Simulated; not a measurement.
Method: DFT PBE, scalar-relativistic, plane waves, PAW. Several structures of SrAl₃O₂ were relaxed, and the powder pattern of one of them was computed from 10° to 70° in 2θ (λ = 1.5406 Å; lines under 1 % are left out).

Cu Kα1 powder pattern (kinematic, no thermal factors).
```
2θ (°)  relative intensity
 19.65                  12
 26.49                 100
 34.38                  15
 35.61                   9
 38.87                  28
 39.90                  26
 40.99                  12
 43.91                   3
 50.33                   4
 53.67                   2
 54.54                  26
 54.60                   1
 56.92                  22
 58.59                   6
 61.57                   2
 64.58                   6
 66.08                   6
 66.13                   8
 69.73                   2
```

Question: Which structure gives it?
A.

```cif
data_structure
_symmetry_space_group_name_H-M 'P6mm'
_symmetry_Int_Tables_number 183
_cell_length_a 5.2134
_cell_length_b 5.2134
_cell_length_c 5.0386
_cell_angle_alpha 90.000
_cell_angle_beta 90.000
_cell_angle_gamma 120.000
_cell_volume 118.60
loop_
_atom_site_label
_atom_site_type_symbol
_atom_site_symmetry_multiplicity
_atom_site_Wyckoff_symbol
_atom_site_fract_x
_atom_site_fract_y
_atom_site_fract_z
_atom_site_occupancy
Sr1 Sr 1 a 0.00000 0.00000 0.09491 1
Al1 Al 3 c 0.50000 0.00000 0.54478 1
O1 O 2 b 0.33333 0.66667 0.77832 1
```

B.

```cif
data_structure
_symmetry_space_group_name_H-M 'P6/mmm'
_symmetry_Int_Tables_number 191
_cell_length_a 5.3293
_cell_length_b 5.3293
_cell_length_c 3.7090
_cell_angle_alpha 90.000
_cell_angle_beta 90.000
_cell_angle_gamma 120.000
_cell_volume 91.23
loop_
_atom_site_label
_atom_site_type_symbol
_atom_site_symmetry_multiplicity
_atom_site_Wyckoff_symbol
_atom_site_fract_x
_atom_site_fract_y
_atom_site_fract_z
_atom_site_occupancy
Sr1 Sr 1 b 0.00000 0.00000 0.50000 1
Al1 Al 3 f 0.00000 0.50000 0.00000 1
O1 O 2 d 0.66667 0.33333 0.50000 1
```

C.

```cif
data_structure
_symmetry_space_group_name_H-M 'P-3m1'
_symmetry_Int_Tables_number 164
_cell_length_a 3.0709
_cell_length_b 3.0709
_cell_length_c 10.2701
_cell_angle_alpha 90.000
_cell_angle_beta 90.000
_cell_angle_gamma 120.000
_cell_volume 83.88
loop_
_atom_site_label
_atom_site_type_symbol
_atom_site_symmetry_multiplicity
_atom_site_Wyckoff_symbol
_atom_site_fract_x
_atom_site_fract_y
_atom_site_fract_z
_atom_site_occupancy
Sr1 Sr 1 a 0.00000 0.00000 0.00000 1
Al1 Al 2 d 0.66667 0.33333 0.29503 1
Al2 Al 1 b 0.00000 0.00000 0.50000 1
O1 O 2 d 0.66667 0.33333 0.80277 1
```

Answer: A. Its strongest line, at 2θ = 26.49°, has d = λ/(2 sin θ) = 3.363 Å and is the (1 0 1) reflection of the conventional P6mm cell with a = 5.213 Å, c = 5.039 Å. The others have their strongest lines at 30.9° (B); 38.1° (C).

The cells needn't be stable.
